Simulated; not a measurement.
## Structure search for PC4

These are results of DFT PBE, scalar-relativistic, plane waves, PAW, not measurements. Settings: cutoff 420 eV, Γ-centred meshes spaced at most about 0.3 Å⁻¹, and about 0.25 Å⁻¹ or finer for metals (2π included), Gaussian smearing. No spin polarisation.

The zero of energy is the elements' standard structures at the same level; no fitted shifts are applied. The references include black phosphorus.

These are static total energies at zero pressure. Larger cells and other orderings weren't all tried, so the list isn't exhaustive. No dispersion correction is applied, so the spacing and binding between layers, chains or molecules are poorly described (P6/mmm), and this can change margins and order among such cells. In P6/mmm, I4/mmm at 10.1 Å³/atom, R-3m, I4/mmm at 9.4 Å³/atom, I4/mmm at 7.8 Å³/atom and others an odd number of electrons in the primitive cell allows no gap without spin; a larger cell or a magnetic state could open one. The reference forms of C and P are held partly by dispersion forces, which this level lacks.

Invented guesses were relaxed alike, and ends that match in structure were merged. ΔE counts from the first row. Coordination counts C atoms around P (those within 1.25 times the shortest such distance or 1.15 times the sum of covalent radii, 1.27 where that leaves under three; a plus sign parts nearer from farther groups; the shortest distance is added where it exceeds 1.18 times the sum of covalent radii). The ends were matched against large subsets of the Crystallography Open Database and the Materials Project, so a missing match doesn't prove that a structure is unreported.

```tsv
#	reached from	type and space group	atoms	Å³/atom	coordination	ΔE (meV/atom)	gap on mesh (eV)	in databases
1	Co4H type (P-3m1), changed on relaxing	P6/mmm (No. 191)	5	14.1	P 12+12+24 from 4.7 Å	0	0.00	no match
2	VAu4 type (I4/m), changed on relaxing	I4/mmm (No. 139)	5	10.1	P 4	415	0.00	no match
3	AlAu4 type (C2/m), changed on relaxing	R-3m (No. 166)	5	7.1	P 6	549	0.00	no match
4	SrIn4 type (I4/mmm)	I4/mmm (No. 139)	5	9.4	P 2	1736	0.00	no match
5	SnF4 type (I4/mmm)	I4/mmm (No. 139)	5	7.8	P 4+2	2093	0.00	no match
6	NiHg4 type (Im-3m)	Im-3m (No. 229)	5	8.3	P 8	2900	0.00	no match
7	Ni4N type (Pm-3m)	Pm-3m (No. 221)	5	9.2	P 6	2912	0.00	no match
```

The lowest: Space group P6/mmm (No. 191), hexagonal, a = 2.466 Å, c = 13.370 Å. P has 6 P at 2.47 Å; C has 3 C at 1.42 Å. Its energy over the elements is +0.19 eV/atom. A positive value: parting into the elements would lower its energy. An observed structure of this formula, if there is one, may be missing.

Space group P6/mmm (No. 191). a = 2.466 Å, b = 2.466 Å, c = 13.370 Å, α = 90.00°, β = 90.00°, γ = 120.00°
| atom | site | symmetry | x | y | z |
| --- | --- | --- | --- | --- | --- |
| P | 1a | 6/mmm | 0.0000 | 0.0000 | 0.0000 |
| C | 4h | 3m. | 0.3333 | 0.6667 | 0.6652 |

The second: Space group I4/mmm (No. 139), tetragonal, a = 6.398 Å, c = 2.459 Å. Around P lie 4 C at 1.94 Å and 2 P at 2.46 Å; C is surrounded by 2 C at 1.39 Å and 1 P at 1.94 Å. Counting C atoms around P, the first has P 12+12+24 from 4.7 Å and the second has P 4. The first holds C–C nets (shortest 1.42 Å); the second holds P–P chains (shortest 2.46 Å) and C–C chains (shortest 1.39 Å). Cells relaxed within their symmetry can be saddle points.

```
P C
1.0
    -3.19891    3.19891    1.22952
     3.19891   -3.19891    1.22952
     3.19891    3.19891   -1.22952
P C
1 4
Cartesian
  0.0000 0.0000 0.0000
  -1.8256 1.8256 1.2295
  1.8256 -1.8256 1.2295
  1.3733 1.3733 0.0000
  1.8256 1.8256 1.2295
```

Some types were kept out of the candidates beforehand, so the set may lack a known form.
